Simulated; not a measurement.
# ⁷³Ge NMR of the central transition in GeS2

Cell: an entry of the Crystallography Open Database (COD), its atoms then relaxed with PBE in this cell.

Space group Fdd2 (No. 43); a = 11.6600, b = 22.3400, c = 6.8600 Å.

| site | Wyckoff | site symmetry | x | y | z |
| --- | --- | --- | --- | --- | --- |
| Ge1 | 8a | ..2 | 0.0000 | 0.0000 | 0.9940 |
| Ge3 | 16b | 1 | 0.6230 | 0.8611 | 0.5126 |
| S7 | 16b | 1 | 0.5470 | 0.4246 | 0.7935 |
| S11 | 16b | 1 | 0.6629 | 0.5186 | 0.1576 |
| S15 | 16b | 1 | 0.5586 | 0.3718 | 0.3173 |

One atom of each set is listed; the run and its k-mesh use a cell of 18 atoms with edges of 11.68, 6.76, 12.60 Å.

All values are calculated (DFT, PBE, plane waves and PAW, with spin–orbit coupling, 420 eV cutoff, Γ-centred 6×6×6 k-points, Fermi–Dirac smearing 0.02 eV), not measured.

⁷³Ge has I = 9/2 and Q = -196.0 mb (Pyykkö 2018); at 28.2 T its Larmor frequency is ν₀ = 42.0 MHz. Only the quadrupole interaction is simulated: positions count from each site's isotropic chemical shift, and shift anisotropy, dipolar and J coupling are left out.

Problem. What does the ⁷³Ge spectrum (static powder) show for each site?

Solution. 

```csv
site,first shell,C_Q (MHz),η,P_Q (MHz),δ_QIS (ppm),breadth (kHz)
Ge1,4 S at 2.24–2.25 Å,10.6,0.04,10.6,-87.7,19.8
Ge3,4 S at 2.23–2.25 Å,7.16,0.24,7.23,-41.2,10.7
```

δ_QIS = −(ν_Q²/30ν₀²)[I(I+1) − 3/4](1 + η²/3) × 10⁶ ppm with ν_Q = 3|C_Q|/[2I(2I−1)]; it falls as 1/B₀² in ppm, and the breadth as 1/B₀ in kHz.

The database positions were far from equilibrium, so the relaxed structure may not be the compound's real one.

Hardware: 4 threads of Intel Xeon Platinum 8488C (Sapphire Rapids) (x86_64; 16 cores open to the job, memory cap 8.0 GiB, no GPU), a shared host with a load of 1.1 a core. Wall time 11 min, CPU time 41 min, peak memory 7.6 GiB.
